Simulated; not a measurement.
# RbAuC2: the cost of one run

Method: DFT PBEsol, scalar-relativistic, plane waves, PAW.

## 1. The structure to begin with

Symmetry: P4/mmm, No. 123, tetragonal system. Conventional cell: a = 4.581 Å, b = 4.581 Å, c = 5.242 Å, α = 90.00°, β = 90.00°, γ = 90.00°. Around Rb (site symmetry 4/mmm) lie 8 C at 3.30 Å. C (site symmetry 4mm) has 1 C at 1.25 Å as nearest neighbours. Around Au (site symmetry 4/mmm) lie 2 C at 2.00 Å.

Coordinates:

```cif
data_structure
_symmetry_space_group_name_H-M 'P 1'
_symmetry_Int_Tables_number 1
_cell_length_a 4.5810
_cell_length_b 4.5810
_cell_length_c 5.2415
_cell_angle_alpha 90.000
_cell_angle_beta 90.000
_cell_angle_gamma 90.000
_cell_volume 110.00
loop_
_atom_site_label
_atom_site_type_symbol
_atom_site_fract_x
_atom_site_fract_y
_atom_site_fract_z
_atom_site_occupancy
Rb1 Rb 0.50000 0.50000 0.50000 1
C1 C 0.00000 0.00000 0.61914 1
C2 C 0.00000 0.00000 0.38086 1
Au1 Au 0.00000 0.00000 0.00000 1
```

The structure comes from the Materials Project (structure only).

## 2. A distortion that keeps the symmetry

What differs from the listed cell: strain xx, yy, zz, yz, xz, xy = +0.6, +0.6, +3.6, +0.0, +0.0, +0.0 %; atoms moved by 0.25 Å root mean square, at most 0.35 Å.

File input.yaml:

```yaml
crystal:
  lattice:
    - [4.6077494749, 0.0, 0.0]
    - [0.0, 4.6077494749, 0.0]
    - [0.0, 0.0, 5.4293350557]
  atoms:
    - { symbol: Rb, position: [0.5, 0.5, 0.5] }
    - { symbol: C, position: [0.0, 0.0, 0.6865963132] }
    - { symbol: C, position: [0.0, 0.0, 0.3134036868] }
    - { symbol: Au, position: [0.0, 0.0, 0.0] }
basis:
  ecutwfc: 420
kpoints:
  mp_grid: { grid: [6, 6, 6] }
hamiltonian:
  xc: pbesol
scf:
  occupations: { method: gaussian, width: 0.02 }
output:
  forces: true
  stress: true
  eigenvalues: true
  populations: true
```

Launch:

```console
dft run input.yaml --threads 1 --pin off --max-ram 1331MiB --backend cpu --events-out ev --progress --plain --runs-dir out
```

**Question.** How long does this run take on 1 thread of an x86-64 CPU, shared host, and how much memory does it need?

About 14 s, with a peak of 0.41 GiB.
